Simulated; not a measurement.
**SnSe: rattling a relaxed structure**

The structure comes from a generated guess, relaxed at this level; another structure or a mixture of phases may lie lower.

Computed with DFT PBE, scalar-relativistic, plane waves, PAW. Plane waves to 420 eV, a k mesh through Γ of 6×6×6 on the computed 8-atom cell and Gaussian smearing (0.02 eV); no spin polarisation.

The cell below (8 atoms, space group I4/mcm (No. 140)) is relaxed within its symmetry.

```yaml
crystal:
  lattice:
    - [-5.43282, 5.43282, 3.06064]
    - [5.43282, -5.43282, 3.06064]
    - [5.43282, 5.43282, -3.06064]
  atoms:
    - { symbol: Sn, position: [0.87602, 0.37602, 0.25204] }
    - { symbol: Sn, position: [0.12398, 0.62398, 0.74796] }
    - { symbol: Sn, position: [0.37602, 0.12398, 0.50000] }
    - { symbol: Sn, position: [0.62398, 0.87602, 0.50000] }
    - { symbol: Se, position: [0.86866, 0.63134, 0.50000] }
    - { symbol: Se, position: [0.13134, 0.36866, 0.50000] }
    - { symbol: Se, position: [0.36866, 0.86866, 0.23732] }
    - { symbol: Se, position: [0.63134, 0.13134, 0.76268] }
```

For the test it was strained at random (σ = 1.5 % a component), the atoms were moved at random (σ = 0.10 Å), and all was relaxed again on a coarse 4×4×4 mesh (in the run’s order of axes) with 0.10 eV smearing, with no symmetry imposed.

Weakly bound directions are ill-defined at this level, which has no dispersion term.

Q: What happens?

A: It doesn't return. The energy falls by 40 meV/atom on that mesh, the volume changes by -28.6 %, and the end has space group C2 (No. 5) at a loose tolerance. Relaxed again on a 6×4×4 mesh with 0.02 eV smearing, the new structure lies 39 meV/atom below the first (mesh in the axes of the run's cell; the cell below is made exact in the group named). Space group P1 (No. 1), triclinic, a = 6.163 Å, b = 7.139 Å, c = 7.154 Å, α = 79.8°, β = 64.7°, γ = 64.7°. Sn on its first site is surrounded by 3 Se at 2.77–2.88 Å and 2 Se at 3.28–3.43 Å; around Sn on its second site lie 3 Se at 2.77–2.88 Å and 2 Se at 3.28–3.43 Å; around Sn on its third site lie 3 Se at 2.77–2.88 Å and 2 Se at 3.28–3.42 Å; Se on its first site is surrounded by 3 Sn at 2.77–2.88 Å and 2 Sn at 3.28–3.42 Å; 4 more sites not described.

```cif
data_structure
_symmetry_space_group_name_H-M 'P1'
_symmetry_Int_Tables_number 1
_cell_length_a 6.1627
_cell_length_b 7.1389
_cell_length_c 7.1539
_cell_angle_alpha 79.792
_cell_angle_beta 64.726
_cell_angle_gamma 64.708
_cell_volume 257.32
loop_
_atom_site_label
_atom_site_type_symbol
_atom_site_symmetry_multiplicity
_atom_site_Wyckoff_symbol
_atom_site_fract_x
_atom_site_fract_y
_atom_site_fract_z
_atom_site_occupancy
Sn1 Sn 1 a 0.31354 0.77443 0.63429 1
Sn2 Sn 1 a 0.71893 0.22551 0.36571 1
Sn3 Sn 1 a 0.08499 0.63382 0.22759 1
Sn4 Sn 1 a 0.94678 0.36616 0.77234 1
Se1 Se 1 a 0.55224 0.63263 0.23034 1
Se2 Se 1 a 0.41580 0.36743 0.76975 1
Se3 Se 1 a 0.78268 0.77083 0.63546 1
Se4 Se 1 a 0.18504 0.22919 0.36452 1
```

Wall times with 8 atoms in the input, where recorded: PBE single point, 7.7 s; PBE cell relaxation (3 runs), 35 s to 7.6 min each. They ran on 4 threads of Intel Xeon Platinum 8259CL (Skylake/Cascade Lake). Launch command: `dft run input.yaml --threads 4 --pin off --max-ram 8192MiB --backend cpu --events-out ev --progress --plain --runs-dir out`. The times give a sense of scale, and aren't a controlled comparison. The hosts were shared, so the times are rough. The program was a development build.
